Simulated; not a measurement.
**BeZnO2: a single-point run**

Aim: a sound single-point run of BeZnO2. The structure is shown as the input types it. The cell is built on a prototype (ordering on wurtzite) and needn't be the phase found in nature.

Program: an electronic-structure code. Level of theory: density functional or hybrid calculation with the settings of its input, plane waves (as first typed). These are calculated values, not measurements.

2 further runs of the same task are left out: 2 that didn't finish.

## 1. The starting structure

Symmetry: P3m1, No. 156, trigonal system. Conventional cell: a = 2.933 Å, b = 2.933 Å, c = 4.954 Å, α = 90.00°, β = 90.00°, γ = 120.00°. Be (site symmetry 3m) is surrounded by 4 O at 1.58 to 1.77 Å. Zn (site symmetry 3m) is surrounded by 4 O at 1.92 to 1.94 Å. Around O (site symmetry 3m) lie 1 Be at 1.58 Å and 3 Zn at 1.92 Å. O (site symmetry 3m) is surrounded by 3 Be at 1.77 Å and 1 Zn at 1.94 Å.

Structure file:

```cif
data_structure
_symmetry_space_group_name_H-M 'P3m1'
_symmetry_Int_Tables_number 156
_cell_length_a 2.9329
_cell_length_b 2.9329
_cell_length_c 4.9539
_cell_angle_alpha 90.000
_cell_angle_beta 90.000
_cell_angle_gamma 120.000
_cell_volume 36.90
loop_
_atom_site_label
_atom_site_type_symbol
_atom_site_symmetry_multiplicity
_atom_site_Wyckoff_symbol
_atom_site_fract_x
_atom_site_fract_y
_atom_site_fract_z
_atom_site_occupancy
Be1 Be 1 b 0.33333 0.66667 0.00886 1
Zn1 Zn 1 c 0.66667 0.33333 0.51026 1
O1 O 1 b 0.33333 0.66667 0.32857 1
O2 O 1 c 0.66667 0.33333 0.90230 1
```

## 2. Input and run

input.yaml reads:

```yaml
crystal:
  lattice:
    - [2.932916139, 0.0, 0.0]
    - [-1.4664580695, 2.5399798835, 0.0]
    - [0.0, 0.0, 4.9539159808]
  atoms:
    - { symbol: Be, position: [0.3333333333, 0.6666666667, 0.0088623104] }
    - { symbol: Zn, position: [0.6666666667, 0.3333333333, 0.510263154] }
    - { symbol: O, position: [0.3333333333, 0.6666666667, 0.3285717367] }
    - { symbol: O, position: [0.6666666667, 0.3333333333, 0.9023027991] }
kpoints:
  mp_grid: { grid: [9, 9, 4] }
hamiltonian:
  xc: pbe
scf:
  occupations: { method: cold, width: 4 }
  n_extra_bands: 5
output:
  forces: true
  stress: true
  eigenvalues: true
```

The run is started by

```
> dft run input.yaml --threads 4 --pin off --max-ram 3686MiB --backend cpu --events-out ev --progress --plain --runs-dir out
```

What happens when this is run?

This run ends as converged. That alone doesn't make the input a sound one.

The suspect setting: scf.occupations.method is cold; scf.occupations.width is 4. A smearing this wide moves electrons out of filled levels into empty ones.

To check: delete scf.occupations.width (the default then holds) and set scf.occupations.method to fixed.

Of two timed runs behind this (inputs of 4 atoms), the shorter took 1 s of wall time and the longer 1.2 s, on 4 threads (processor not recorded). For example: PBE single point, 1.2 s. The program was a development build.
